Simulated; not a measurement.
Suppose Bi₄Se₃ takes space group Pm-3m (No. 221), with Bi on 3d and 1a; Se on 3c.

Level of theory: DFT PBE, scalar-relativistic, plane waves, PAW. Cutoff 420 eV, Γ-centred mesh, Gaussian smearing, no spin polarisation.

Energies over the elements count from the elements' standard structures at the same level, with no fitted energy shifts.

Question: Predict the relaxed structure.

Answer:

Space group Pm-3m (No. 221). a = 6.125 Å, b = 6.125 Å, c = 6.125 Å, α = 90.00°, β = 90.00°, γ = 90.00°
| atom | site | symmetry | x | y | z |
| --- | --- | --- | --- | --- | --- |
| Bi | 3d | 4/mm.m | 0.5000 | 0.0000 | 0.0000 |
| Bi | 1a | m-3m | 0.0000 | 0.0000 | 0.0000 |
| Se | 3c | 4/mm.m | 0.0000 | 0.5000 | 0.5000 |

Bi on a site of symmetry 4/mmm is surrounded by 2 Bi at 3.06 Å and 4 Se at 3.06 Å; around Bi on a site of symmetry m-3m lie 6 Bi at 3.06 Å; Se is surrounded by 4 Bi at 3.06 Å.

Question: And its energy and gap?

Answer: The formation energy is −0.02 eV/atom. The gap on the 6×6×6 mesh of the 7-atom cell is 0 eV (the bands meet within 0.015 eV). The formation energy is too near zero to say whether this cell lies below the elements.

The last run used Gaussian smearing of 0.10 eV. Spin–orbit coupling, which can matter for Bi, is left out. The zero gap may come from the functional, which often closes small gaps, or the cell may be a true semimetal. The reference form of Se is held partly by dispersion forces, which this level lacks. A structure relaxed within its symmetry needn't be a true minimum.

Wall-clock times with 7 atoms in the input, where recorded: PBE single point, 8.5 s; PBE cell relaxation (2 runs), 41 to 84 s each. They ran on one thread of Arm Neoverse V2. Launch command: `dft run input.yaml --threads 1 --pin off --max-ram 2560MiB --backend cpu --events-out ev --progress --plain --runs-dir out`. The times give a sense of scale, and aren't a controlled comparison. The hosts were shared with other jobs. The program was a development build.
